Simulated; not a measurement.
Computed with an electronic-structure code, DFT PBE, scalar-relativistic, plane waves, PAW. All cells share a 420 eV cutoff and Γ-centred k meshes spaced at most about 0.3 Å⁻¹ (about 0.25 or finer for metals, 2π included). Spin is collinear.

All energies are static (0 K, no zero-point motion).

Compare these two cells of Gd2YN3, each relaxed at this level.

A. (parallel moments up to 6.8 μB)

```xyz
6
Lattice="-1.7530 1.7530 7.4397 1.7530 -1.7530 7.4397 1.7530 1.7530 -7.4397" Properties=species:S:1:pos:R:3 pbc="T T T"
Y     0.0000    0.0000    0.0000
Gd    0.0000    0.0000    4.9732
Gd    0.0000    0.0000    9.9062
N     0.0000    0.0000   12.4230
N     0.0000    0.0000    2.4565
N     0.0000    0.0000    7.4397
```

B. (opposed moments near 6.9 μB on the magnetic atoms, averaged by element; signs in the order of the file 0 0 + + − − 0 0 0 0 0 0)

```xyz
12
Lattice="3.5057 0.0000 0.0000 -1.7529 3.0361 0.0000 0.0000 0.0000 17.1829" Properties=species:S:1:pos:R:3 pbc="T T T"
Y     0.0000    0.0000   12.8871
Y     0.0000    0.0000    4.2957
Gd    0.0000    2.0240   15.7386
Gd    1.7529    1.0120    1.4443
Gd    0.0000    2.0240    7.1472
Gd    1.7529    1.0120   10.0357
N     1.7529    1.0120   14.2963
N     0.0000    2.0240    2.8866
N     0.0000    0.0000    0.0000
N     1.7529    1.0120    5.7048
N     0.0000    2.0240   11.4780
N     0.0000    0.0000    8.5914
```

Problem. Which form is favoured at zero pressure, and by what margin per atom?

Solution. They are level within the accuracy (under 1 meV/atom apart). A has Y and Gd ordered on rock salt sites, space group I4/mmm (No. 139), 15.2 Å³/atom and no gap on its mesh; B has Y and Gd ordered on rock salt sites, space group P-3m1 (No. 164), 15.2 Å³/atom and no gap. Their magnetic states differ too, which can make part of the margin. In A, Y is surrounded by 6 N at 2.46–2.48 Å, 8 Gd at 3.50 Å and 4 Y at 3.51 Å; Gd is surrounded by 6 N at 2.47–2.52 Å, 4 Y at 3.50 Å and 8 Gd at 3.51–3.53 Å; around N on a site of symmetry 4mm lie 1 Y at 2.46 Å and 5 Gd at 2.48–2.52 Å; 1 more site not described. In B, Y is surrounded by 6 N at 2.47 Å, 6 Gd at 3.50 Å and 6 Y at 3.51 Å; around Gd lie 6 N at 2.49 Å, 3 Y at 3.50 Å and 9 Gd at 3.51–3.53 Å; around N on a site of symmetry 3m lie 3 Y at 2.47 Å and 3 Gd at 2.49 Å; 1 more site not described. Both come from invented guesses.

For metals, differences of a few meV/atom aren't resolved. The 4f shell of Gd is treated without a Hubbard U, which places its levels poorly. Another magnetic order may lie lower. Cells relaxed within their symmetry can be saddle points.
